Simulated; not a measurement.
**Exact exchange in BiF3: computed gaps and pressures at one geometry**

```cif
data_structure
_symmetry_space_group_name_H-M 'P 1'
_symmetry_Int_Tables_number 1
_cell_length_a 4.0908
_cell_length_b 4.0908
_cell_length_c 4.0908
_cell_angle_alpha 60.000
_cell_angle_beta 60.000
_cell_angle_gamma 60.000
_cell_volume 48.41
loop_
_atom_site_label
_atom_site_type_symbol
_atom_site_fract_x
_atom_site_fract_y
_atom_site_fract_z
_atom_site_occupancy
Bi1 Bi 0.00000 0.00000 0.00000 1
F1 F 0.50000 0.50000 0.50000 1
F2 F 0.25000 0.25000 0.25000 1
F3 F 0.75000 0.75000 0.75000 1
```

All runs: unnamed code, plane waves and PAW, scalar-relativistic (no spin–orbit coupling), 4×4×4 k-mesh, Gaussian smearing of 0.05 eV, no spin polarisation. Semilocal reference PBE: gap 4.04 eV, pressure 0.1 GPa. The hybrids carry no U.

(1) How do gap and pressure depend on the exact exchange?

Results:

(1) 
```csv
functional,gap,pressure (GPa),cutoff (eV),core-seconds
PBE0-type hybrid with an exact-exchange fraction of 0.05,4.52 eV,-1.1,420,16
PBE0-type hybrid with an exact-exchange fraction of 0.1,5.01 eV,-2.2,420,16
PBE0-type hybrid with an exact-exchange fraction taken as 1/ε∞,6.12 eV,-4.5,420,40
revPBE0,6.58 eV,-2.6,420,17
r2SCAN0,6.99 eV,-8.4,500,22
r2SCAN50,9.40 eV,-10.8,500,27
Hartree-Fock,14.72 eV,-2.6,420,22
```

In the PBE0 form the gap grows almost linearly with the exact-exchange fraction, by 0.99 eV for each tenth. The dielectric-dependent PBE0 form takes the fraction 0.211 = 1/ε∞, that is ε∞ = 4.7. On shared hosts the hybrid runs at the reference's cutoff took roughly 16 to 40 times the core time of the semilocal one on the same mesh, with some more bands.

Caveats: at least one run has a pressure over 8 GPa or diagonal stresses over 5 GPa apart; core times come from shared hosts and scatter; functionals with much or all of the long-range exchange (Hartree–Fock, LC-wPBE, CAM-B3LYP) overshoot the gaps of most solids, bar the widest; gaps are read on a coarse mesh; stress loosely converged; the cell was built on a prototype listed for this compound, which may not be its ambient form.

Hardware used for the timed runs behind this: 4 threads of Arm Neoverse V2. The machines were shared, and the program was a development build.
